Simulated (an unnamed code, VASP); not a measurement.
## Two plane-wave programs on CuO

File INCAR:

```
PREC = Accurate
ENCUT = 520
EDIFF = 1E-7
ISMEAR = -1
SIGMA = 0.05
LREAL = F
LASPH = T
NELM = 60
ALGO = Normal
ISIF = 2
LWAVE = F
LCHARG = T
GGA = B5
ALDAX = 1.0
AGGAX = 1.0
AGGAC = 1.0
ALDAC = 0.0
LELF = T
LVHAR = T
NBANDS = 16
```

KPOINTS

```
regular mesh
0
Gamma
  10 10 10
```

POSCAR

```
CuO
1.0
    0.0000000000      2.3728967245      2.3728967245
    2.3728967245      0.0000000000      2.3728967245
    2.3728967245      2.3728967245      0.0000000000
Cu O
1 1
Direct
    0.0000000000      0.0000000000      0.0000000000
    0.2500000000      0.2500000000      0.2500000000
```

Contents of input.yaml:

```yaml
crystal:
  lattice:
    - [0.0, 2.3728967245, 2.3728967245]
    - [2.3728967245, 0.0, 2.3728967245]
    - [2.3728967245, 2.3728967245, 0.0]
  atoms:
    - { symbol: Cu, position: [0.0, 0.0, 0.0] }
    - { symbol: O, position: [0.25, 0.25, 0.25] }
hamiltonian:
  xc: blyp
  pseudopotentials: { kind: paw }
kpoints:
  mp_grid: { grid: [10, 10, 10] }
scf:
  occupations: { method: fermi_dirac, width: 0.05 }
output:
  forces: true
  stress: true
  eigenvalues: true
```

Measurements of this composition are mostly on another form, of space group No. 15.

Alike in both runs: task single point; functional BLYP; k mesh 10 × 10 × 10; occupations fermi-dirac, width 0.05 eV; no spin polarisation.

|  | VASP | unnamed code |
| --- | --- | --- |
| version | VASP 6.6.1 | unnamed code |
| potentials or method | VASP PAW PBE potentials, release 64 (Cu, O) | unnamed-code PAW |
| plane-wave cutoff (eV) | 520 | 420 |
| valence electrons in the cell | 17 | 25 |

The unnamed code gave:

- gap on the k mesh at the Fermi level (eV): none
- pressure (GPa): -10.2

**Question.** Estimate VASP's values.

**Answer.** gap on the k mesh at the Fermi level (eV): none; pressure (GPa): -9.8.

A gap of «none» marks a metal or a gap that the smearing closes. The two sets of potentials don't hold the same shells in valence.

Caveats: an odd number of electrons without spin polarisation forces a metal; a magnetic or distorted state may lie lower; the run has no spin polarisation; semilocal functionals often make such compounds metallic where correlation or magnetic order opens a gap, which also shifts bond lengths; the PAW data sets were made with another functional, which shifts forces and pressure a little (VASP); the pressure holds a Pulay correction of +0.7 GPa for the finite cutoff (unnamed code); the PAW data sets come from PBE, with cores solved anew for the run's functional, which leaves a small shift of forces and pressure (unnamed code).

Cost of the runs:

|  | VASP | unnamed code |
| --- | --- | --- |
| wall time | not given | 1.3 s |
| run on | 1 core | 2 threads |
| processor | AMD EPYC 9R45 (Zen 5) | Arm Neoverse V1 |
| launch command | `mpirun -np 1 vasp_std > vasp.out` | `dft run input.yaml --threads 2 --pin off --max-ram 5632MiB --backend cpu --events-out ev --progress --plain --runs-dir out` |

Each run was timed once on a host shared with other jobs, which can slow it. A run may also have computed things that aren't shown. The unnamed code was a development build. These times show the scale of the cost.
